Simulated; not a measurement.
All numbers below come from DFT PBE, scalar-relativistic, plane waves, PAW. All cells share a 420 eV cutoff and Γ-centred k meshes spaced at most about 0.3 Å⁻¹ (about 0.25 or finer for metals, 2π included). No spin polarisation.

Energies over the elements count from the elements' standard structures at the same level, with no fitted energy shifts.

These are static total energies at zero pressure. Only the structures computed here compete, so a lower one can exist. Weakly bound directions are ill-defined at this level, which has no dispersion term. These runs have no spin–orbit coupling, which can matter for Sb and Te. Kohn–Sham gaps at this level usually fall short of measured ones. The missing spin–orbit coupling can work the other way here. The reference form of Te is held partly by dispersion forces, which this level lacks.

A search for GeSb₂Te₄ gave 7 distinct relaxed structures, 3 of them from databases. Coordination counts all near atoms (for each partner element, those within 1.25 times its shortest distance or 1.15 times the sum of covalent radii, where it is the nearest in units of that sum or under 1.3; a slash parts the counts of unlike sites). Cells relaxed within their symmetry can be saddle points.

Q: Which structure of GeSb₂Te₄ came out lowest?

A: The one with space group R-3m (No. 166), reached from: Bi2Te4Pb type (R-3m). It has a = 4.308 Å, c = 42.297 Å, 32.4 Å³/atom, a gap of 0.49 eV on the mesh. Ge is surrounded by 6 Te at 3.01 Å; around Sb lie 3 Te at 3.02 Å and 3 Te at 3.21 Å; Te on its first site is surrounded by 3 Sb at 3.02 Å; Te on its second site has 3 Ge at 3.01 Å and 3 Sb at 3.21 Å. Its energy over the elements is −0.117 eV/atom. A negative formation energy is needed for stability but isn't enough: competing phases decide. It is an invented cell; the lowest one relaxed from a database has space group R3m (No. 160) and lies 9 meV/atom higher.

```
Ge Sb Te
1.0
     2.15413    1.24369   14.09883
    -2.15413    1.24369   14.09883
     0.00000   -2.48737   14.09883
Ge Sb Te
1 2 4
Cartesian
  0.0000 0.0000 0.0000
  0.0000 0.0000 17.8233
  0.0000 0.0000 24.4732
  0.0000 0.0000 5.4307
  0.0000 0.0000 12.3999
  0.0000 0.0000 29.8966
  0.0000 0.0000 36.8658
```

Q: How much higher is the I-4m2 structure with 32.4 Å³/atom and coordination Ge 6, Sb 6, Te 4/5 (reached from: a Materials Project cell)?

A: 110 meV/atom. It has no gap on its mesh.

Q: How much higher is the Fd-3m structure with 36.6 Å³/atom and coordination Ge 4, Sb 6, Te 4 (reached from: a cell proposed by chemical analogy)?

A: 92 meV/atom. It has the spinel type. Its gap on the mesh is 0.53 eV.

Some candidate types were left out of the draw beforehand, so a known form may be missing.
